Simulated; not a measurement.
# Rb on Al(111): change of the work function, part 4 of 5

How does Rb on the hcp site change the work function of Al(111) as the layer fills?

Plane-wave DFT, PBE-D3(BJ), built-in PAW.

So far, work function, upper face (eV): step 2 (the clean slab) 4.00; step 3 (65 atoms, coverage 0.0625 ML, cell 4x4) 2.37; step 4 (37 atoms, coverage 0.111 ML, cell 3x3) 1.68; step 5 (17 atoms, coverage 0.25 ML, cell 2x2) 1.94.

## 7. The slab at 0.25 ML, atoms frozen

This step: plane-wave DFT, PBE-D3(BJ), built-in PAW.

To see where the charge goes, the covered slab, the bare substrate and the adsorbate layer are each run at the same frozen positions and on the same grid.

Contents of input.yaml:

```yaml
crystal:
  lattice:
    - [5.7275649276, 0.0, 0.0]
    - [2.8637824638, 4.9602167292, 0.0]
    - [0.0, 0.0, 28.0472784142]
  atoms:
    - { symbol: Al, position: [0.0, 0.0, 0.3208867494] }
    - { symbol: Al, position: [0.1666666667, 0.1666666667, 0.4042555724] }
    - { symbol: Al, position: [0.3333333333, 0.3333333333, 0.4837584125] }
    - { symbol: Al, position: [0.0, 0.0, 0.5697164368] }
    - { symbol: Al, position: [0.0, 0.5, 0.3208867494] }
    - { symbol: Al, position: [0.1666666667, 0.6666666667, 0.4042555724] }
    - { symbol: Al, position: [0.3307802329, 0.8346098835, 0.484414435] }
    - { symbol: Al, position: [-0.0027558372, 0.5013779186, 0.5648821] }
    - { symbol: Al, position: [0.5, 0.0, 0.3208867494] }
    - { symbol: Al, position: [0.6666666667, 0.1666666667, 0.4042555724] }
    - { symbol: Al, position: [0.8346098835, 0.3307802329, 0.484414435] }
    - { symbol: Al, position: [0.5013779186, -0.0027558372, 0.5648821] }
    - { symbol: Al, position: [0.5, 0.5, 0.3208867494] }
    - { symbol: Al, position: [0.6666666667, 0.6666666667, 0.4042555724] }
    - { symbol: Al, position: [0.8346098835, 0.8346098835, 0.484414435] }
    - { symbol: Al, position: [0.5013779186, 0.5013779186, 0.5648821] }
    - { symbol: Rb, position: [0.3333333333, 0.3333333333, 0.6770989856] }
kpoints:
  mp_grid: { grid: [6, 6, 1] }
hamiltonian:
  xc: pbe
  dispersion: d3bj
scf:
  occupations: { method: fermi_dirac, width: 0.1 }
  convergence: { dr2_threshold: 1.0e-08 }
efield:
  axis: 3
  dipole_correction: true
  ramp_position: 0.97
  ramp_width: 0.06
output:
  write_potential: true
  write_density: true
  volumetric_format: npy
```

Command:

```bash
$ dft run input.yaml --threads 4 --pin off --max-ram 6144MiB --backend cpu --events-out ev --progress --plain --runs-dir out
```

Numbers of over 12 decimals in the logs are rounded to 6 here.

The program printed:

```text
[...]
Crystal: 17 atoms, lattice volume = 796.822 Å³
Basis set: ecut = 420 eV, 15693 PW (Γ)
Bands: 46, of which v1, the nominal top of the filled ones, is band 29 counted from 1 (28 counted from 0)
Symmetry: 6 space group operations
[...]
k-points: 7 of 36 (time reversal used)
[...]
SCF iter   1: F=—  HF=-11869.389918 eV  |F-HF|=—  |Δ(HF+E_count)|=         —  Δρ=1.59e-3  dr2=2.57e-1  ethr=1.77e-3  p=0.343 e·Å  D=7.79e-2 V/Å  ΔV_dip=-2.18 eV  dr2_dipole=3.89e-2  V_vac-E_F(+/−)=1.77/3.95 eV  ⟨swp⟩=22.1  Hψ=3169  notcnv=0
[...]
SCF iter   9: F=-11869.365898 eV  HF=-11869.365898 eV  |F-HF|=1.44e-9  |Δ(HF+E_count)|=   2.25e-9  Δρ=1.23e-7  dr2=1.55e-9  ethr=1.75e-11  p=0.325 e·Å  D=7.38e-2 V/Å  ΔV_dip=-2.07 eV  dr2_dipole=4.12e-10  V_vac-E_F(+/−)=1.94/4.01 eV  ⟨swp⟩=13.9  Hψ=1124  notcnv=0
SCF 1 converged in 9 iterations: F = -11869.365898 eV  dr2 = 1.55e-9
[...]
SCF converged after 9 iterations
Free energy (F): -11869.365898 eV
[...]
Internal energy: -11869.116997 eV  (E = F + TS)
E sigma→0 (E₀):  -11869.241448 eV
Entropy (-TS):   -0.248901 eV (-14.641 meV/atom)
Fermi energy:    1.205733 eV
Dipole field:    D = 0.073863 V/Å  (p = 0.325256 e·Å, saw-weighted, corrected)
Work function:   Φ+ = 1.9373 eV   Φ− = 4.0091 eV
[...]
--- Band table (eV; the first three rows and the last of 7) ---
  k-point 0: bands = [... 25 lower, -0.8047, -0.8047, 0.3360, 1.0705, 1.0705, 1.1031, 1.2610, 1.3171, ... 13 higher]
  k-point 1: bands = [... 25 lower, -0.0231, -0.0164, 0.4808, 0.4927, 0.5408, 0.9778, 1.4131, 1.6663, ... 13 higher]
  k-point 2: bands = [... 25 lower, 0.1871, 0.7076, 1.0327, 1.4018, 1.4037, 1.7550, 1.8850, 2.0156, ... 13 higher]
  k-point 6: bands = [... 25 lower, 0.5048, 0.5387, 1.4835, 2.1346, 2.2300, 2.2805, 2.7712, 2.9166, ... 13 higher]
```

Wall time 5.3 s (4 threads of Intel Xeon 6975P-C (Granite Rapids), shared host); peak memory 1.2 GiB; 20 s of CPU time.

Reading the cycles: dr2 is the Hartree energy of the density residual (eV), the measure of convergence; HF is the Harris–Foulkes estimate of the energy, which meets the free energy F at convergence.

Numbers from this step:

| Quantity | Value |
| --- | --- |
| energy at zero smearing | -11869.2414 eV |
| work function, upper face | 1.937 eV |
| dipole along the normal | 0.3253 e·Å |
| step between the vacuum levels | -2.072 eV |

The work function of the upper face is 1.94 eV.

## 8. The substrate of the 0.25 ML cell alone

System of this step: Rb/Al(111), substrate alone, atoms held. The cell holds 16 atoms: 16 Al. Its edges and angles: a = 5.728 Å, b = 5.728 Å, c = 28.047 Å, α = 90.0°, β = 90.0°, γ = 60.0°. Vacuum lies along c.

The second part, atoms unmoved.

input.yaml, as its differences from that of step 7:

```diff
@@ -22,3 +22,2 @@
     - { symbol: Al, position: [0.5013779186, 0.5013779186, 0.5648821] }
-    - { symbol: Rb, position: [0.3333333333, 0.3333333333, 0.6770989856] }
 kpoints:
```

The program printed:

```text
[...]
Crystal: 16 atoms, lattice volume = 796.822 Å³
Basis set: ecut = 420 eV, 15693 PW (Γ)
Bands: 40, of which v1, the nominal top of the filled ones, is band 24 counted from 1 (23 counted from 0)
Symmetry: 6 space group operations
[...]
k-points: 7 of 36 (time reversal used)
[...]
SCF iter   1: F=—  HF=-8601.202319 eV  |F-HF|=—  |Δ(HF+E_count)|=         —  Δρ=1.30e-3  dr2=1.84e-1  ethr=1.77e-3  p=-0.002 e·Å  D=-5.19e-4 V/Å  ΔV_dip=0.01 eV  dr2_dipole=3.57e-4  V_vac-E_F(+/−)=3.96/3.95 eV  ⟨swp⟩=13.0  Hψ=1877  notcnv=0  defer=1
[...]
SCF iter   7: F=-8601.190431 eV  HF=-8601.190431 eV  |F-HF|=8.42e-10  |Δ(HF+E_count)|=   1.79e-8  Δρ=5.36e-7  dr2=7.86e-9  ethr=2.08e-11  p=-0.002 e·Å  D=-5.36e-4 V/Å  ΔV_dip=0.02 eV  dr2_dipole=6.25e-11  V_vac-E_F(+/−)=4.00/3.99 eV  ⟨swp⟩=26.3  Hψ=1545  notcnv=0
SCF 1 converged in 7 iterations: F = -8601.190431 eV  dr2 = 7.86e-9
[...]
SCF converged after 7 iterations
Free energy (F): -8601.190431 eV
[...]
Internal energy: -8600.945819 eV  (E = F + TS)
E sigma→0 (E₀):  -8601.068125 eV
Entropy (-TS):   -0.244612 eV (-15.288 meV/atom)
Fermi energy:    0.006243 eV
Dipole field:    D = -0.000531 V/Å  (p = -0.002339 e·Å, saw-weighted, corrected)
Work function:   Φ+ = 4.0006 eV   Φ− = 3.9857 eV
[...]
--- Band table (eV; the first three rows and the last of 7) ---
  k-point 0: bands = [... 20 lower, -2.0048, -1.9679, -1.9679, -0.3529, -0.0287, -0.0087, -0.0087, 0.1636, ... 12 higher]
  k-point 1: bands = [... 20 lower, -1.4131, -1.1967, -1.1812, -0.6377, -0.6288, -0.2086, -0.1760, 0.6014, ... 12 higher]
  k-point 2: bands = [... 20 lower, -0.9621, -0.9548, -0.4557, 0.2168, 0.2361, 0.2760, 0.5844, 0.9025, ... 12 higher]
  k-point 6: bands = [... 20 lower, -1.4642, -0.6655, -0.6596, 0.3408, 1.2463, 1.3423, 1.3607, 1.9205, ... 12 higher]
```

Elapsed: 3.9 s, on 4 threads; peak memory 1.1 GiB; 15 s of CPU time.

This step gave:

| Item | Value |
| --- | --- |
| energy at zero smearing | -8601.0681 eV |
| work function, upper face | 4.001 eV |
| dipole along the normal | -0.002339 e·Å |

The work function of the upper face is 4.00 eV.

## 9. The adsorbate layer of the 0.25 ML cell alone

System of this step: Rb/Al(111), adsorbate layer alone, atoms held. The cell holds 1 atom: 1 Rb. Its edges and angles: a = 5.728 Å, b = 5.728 Å, c = 28.047 Å, α = 90.0°, β = 90.0°, γ = 60.0°. Vacuum lies along c.

The third part; a free layer of atoms may carry a moment, so spin is on.

input.yaml, the sections that differ from step 8:

```yaml
crystal:
  lattice:
    - [5.7275649276, 0.0, 0.0]
    - [2.8637824638, 4.9602167292, 0.0]
    - [0.0, 0.0, 28.0472784142]
  atoms:
    - { symbol: Rb, position: [0.3333333333, 0.3333333333, 0.6770989856], spin: 1.0 }
magnetization:
  spin_polarized: true
# kpoints, hamiltonian, scf, efield, output: as in step 8
```

The program printed:

```text
[...]
Crystal: 1 atoms, lattice volume = 796.822 Å³
Basis set: ecut = 420 eV, 15693 PW (Γ)
Bands: 9, of which v1, the nominal top of the filled ones, is band 5 counted from 1 (4 counted from 0)
Symmetry: 12 space group operations
k-points: 7 of 36
[...]
Starting moments: Σ|m| = 1 μB on 1 of 1 site
[...]
SCF iter   1: F=—  HF=-3266.942240 eV  |F-HF|=—  |Δ(HF+E_count)|=         —  Δρ=6.09e-3 (↑6.09e-3 ↓5.47e-3)  dr2=3.32e-2  dr2_m=2.43e-1  M=0.049 μB ∫|m|=0.062 μB  β_m=0.30  ethr=3.08e-4  p=0.000 e·Å  D=3.12e-10 V/Å  ΔV_dip=-0.00 eV  dr2_dipole=7.10e-11  V_vac-E_F(+/−)=2.46/2.46 eV  ⟨swp⟩=1.1  Hψ=1441  notcnv=0
[...]
spin=Collinear: Resta preconditioning applied to the charge; magnetization (m = ρ↑ − ρ↓) channel mixes plain (no charge-response kernel on spin).
SCF iter   2: F=—  HF=-3267.028723 eV  |F-HF|=—  |Δ(HF+E_count)|=   8.65e-2  Δρ=4.25e-3 (↑4.25e-3 ↓3.95e-3)  dr2=1.65e-2  dr2_m=1.22e-1  M=0.036 μB ∫|m|=0.046 μB  β_m=0.30  ethr=1.35e-4  p=0.000 e·Å  D=1.61e-6 V/Å  ΔV_dip=-0.00 eV  dr2_dipole=6.85e-12  V_vac-E_F(+/−)=2.45/2.45 eV  ⟨swp⟩=2.1  Hψ=178  notcnv=0  κ⁻¹=1.0e0(r=1)
[...]
SCF iter   7: F=—  HF=-3267.115497 eV  |F-HF|=—  |Δ(HF+E_count)|=   2.68e-3  Δρ=7.38e-4 (↑7.38e-4 ↓7.38e-4)  dr2=7.51e-8  dr2_m=3.98e-3  M=0.008 μB ∫|m|=0.011 μB  β_m=0.32  ethr=7.90e-10  p=0.000 e·Å  D=5.81e-6 V/Å  ΔV_dip=-0.00 eV  dr2_dipole=2.50e-13  V_vac-E_F(+/−)=2.36/2.36 eV  ⟨swp⟩=3.3  Hψ=279  notcnv=0
[...]
spin-set hold released at iteration 7 (site moments contracting): the magnetisation degrees of freedom join the quasi-Newton model from the next iteration; the mixer history was flushed
SCF iter   8: F=—  HF=-3267.116920 eV  |F-HF|=—  |Δ(HF+E_count)|=   1.42e-3  Δρ=5.11e-4 (↑5.10e-4 ↓5.11e-4)  dr2=3.98e-8  dr2_m=1.90e-3  M=0.006 μB ∫|m|=0.008 μB  β_m=0.54  ethr=3.06e-10  p=0.000 e·Å  D=5.74e-6 V/Å  ΔV_dip=-0.00 eV  dr2_dipole=7.54e-16  V_vac-E_F(+/−)=2.36/2.36 eV  ⟨swp⟩=3.7  Hψ=304  notcnv=0  κ⁻¹=1.0e0(r=1)
density mixer auto → broyden: gapped, with many states about μ (density of states about μ 0.79 of a free-electron gas's, 28 screened modes)
SCF iter   9: F=—  HF=-3267.118223 eV  |F-HF|=—  |Δ(HF+E_count)|=   1.30e-3  Δρ=8.36e-6 (↑8.36e-6 ↓8.15e-6)  dr2=2.69e-9  dr2_m=4.97e-7  M=0.001 μB ∫|m|=0.001 μB  β_m=0.49  ethr=4.07e-11  p=0.000 e·Å  D=5.72e-6 V/Å  ΔV_dip=-0.00 eV  dr2_dipole=1.22e-15  V_vac-E_F(+/−)=2.36/2.36 eV  ⟨swp⟩=5.9  Hψ=920  notcnv=0  κ⁻¹=3.0e-5(r=2)
[...]
SCF iter  13: F=-3267.118226 eV  HF=-3267.118226 eV  |F-HF|=1.59e-11  |Δ(HF+E_count)|=   2.13e-9  Δρ=1.19e-8 (↑1.19e-8 ↓1.02e-8)  dr2=2.66e-12  dr2_m=7.48e-13  M=-0.000 μB ∫|m|=0.000 μB  ethr=1.00e-12  p=0.000 e·Å  D=5.73e-6 V/Å  ΔV_dip=-0.00 eV  dr2_dipole=6.12e-17  V_vac-E_F(+/−)=2.36/2.36 eV  ⟨swp⟩=3.4  Hψ=315  notcnv=0
SCF 1 converged in 13 iterations: F = -3267.118226 eV  dr2 = 2.66e-12
[...]
WARN: the starting moments were not kept: the SCF closed with an absolute magnetisation of 3.2e-6 μB, where they sum to 1 μB in size (1 site). That is at most 0.1 of that sum. Measured as dr2_m measures the in/out step, that magnetisation stands 5.0e-13 eV from none, at or under the dr2_threshold of 1.0e-8 eV: it is no larger than a step whose dr2_m would equal this threshold. The system may hold no moment; this SCF  [...]
[...]
this state was not tested for a lower state beside it, because the mixer in use, unlike msr1, does not test its closes by its own steps (another_mixer; see scf.mixing.algorithm and scf.lower_state_search)
SCF converged after 13 iterations
Magnetization: -0.0000 μB (4.5000 up, 4.5000 down)
Absolute magnetization: 0.0000 μB (∫|ρ↑−ρ↓|, with the PAW one-centre terms)
[...]
Per-site moments (μB) at R_I (Å): [(-6.156567309437397e-7, 2.362621)]
Free energy (F): -3267.118226 eV
[...]
Internal energy: -3267.091123 eV  (E = F + TS)
E sigma→0 (E₀):  -3267.104675 eV
Entropy (-TS):   -0.027103 eV (-27.103 meV/atom)
Fermi energy:    -1.820398 eV
Dipole field:    D = 0.000006 V/Å  (p = 0.000025 e·Å, saw-weighted, corrected)
Work function:   Φ+ = 2.3574 eV   Φ− = 2.3576 eV
[...]
--- Band table (eV; the first three rows and the last of 14) ---
[...]
```

It took 3.6 s on 4 threads; peak memory 0.89 GiB.

Numbers from this step:

```
energy at zero smearing   : -3267.1047 eV
work function, upper face : 2.357 eV
dipole along the normal   : 2.52e-5 e·Å
```

At this spacing and smearing the free layer keeps no moment.

## 10. Density difference at 0.25 ML

This step: plane-wave DFT, PBE-D3(BJ), built-in PAW; density difference on adsorption.

The densities of the parts are taken from that of the whole and averaged over planes; the first moment of what is left gives the step in the potential.

This step gave:

- largest charge moved: 0.006558 e/Å²
- potential step from the moved charge: -2.086 eV

The electron density difference oscillates, so the rows of the table below give means over windows of 1 Å about each position, cut where the curve ends. Its maxima inside the range that stand out by 2 % of the span (Å: e/Å³): 9.9: 1.6e-4, 11.7: 1.9e-4, 13.3: 3.8e-4, 15.0: 5.6e-4, 17.2: 0.00828. Its minima: 8.9: -2.4e-4, 10.8: -1.8e-4, 12.6: -2.5e-4, 14.2: -6.2e-4, 15.9: -0.00321, 18.6: -0.00331.

Planar mean, whole system less its parts. Electron density difference against z; means over each step:

z (Å), electron density difference (e/Å³) and a bar from the least value:
```
        3    0.00000 #########
        4    0.00000 #########
        5    0.00000 #########
        6   -0.00001 #########
        7    0.00003 #########
        8    0.00010 ##########
        9   -0.00016 #########
       10    0.00008 ##########
       11   -0.00007 #########
       12    0.00000 #########
       13    0.00009 ##########
       14   -0.00028 ########
       15    0.00012 ##########
       16   -0.00189 ###
       17    0.00656 ##############################
       18    0.00103 #############
       19   -0.00298 
       20   -0.00157 ####
       21   -0.00102 ######
       22   -0.00013 #########
       23    0.00006 ##########
       24    0.00004 #########
       25    0.00001 #########
       26    0.00000 #########
       27    0.00000 #########
```

Planar mean, whole system less its parts. The electrons moved below z by z:

```tsv
z (Å)	electrons moved below z (e/Å²)
4	-5.5e-7
5	-3.3e-6
6	-1.2e-5
7	-1.6e-5
8	8.7e-5
9	-3.4e-6
10	1.9e-5
11	-4.9e-5
12	4.0e-5
13	-8.0e-5
14	7.7e-6
15	-1.1e-4
16	-0.00149
17	0.00121
18	0.00653
19	0.00375
20	0.00171
21	3.0e-4
22	-1.1e-4
23	-8.3e-5
24	-3.2e-5
25	-9.8e-6
26	-2.4e-6
27	-4.5e-7
```

(Part 4 of 5 ends here.)

[Logs are printed without paths, hosts, clocks, repeated set-up lines and the standing remarks that a program may print on its own settings, such as how far it seeks lower states.]

[Hosts, paths, dates, database ids (printed as entryN), source tags and the programs' standing remarks are cut or masked in the printed files.]

[Maps of the electrostatic potential energy from the program leave out the sawtooth potential of an applied field or a dipole correction, so their vacuum need not be flat; planar profiles and work functions include it.]
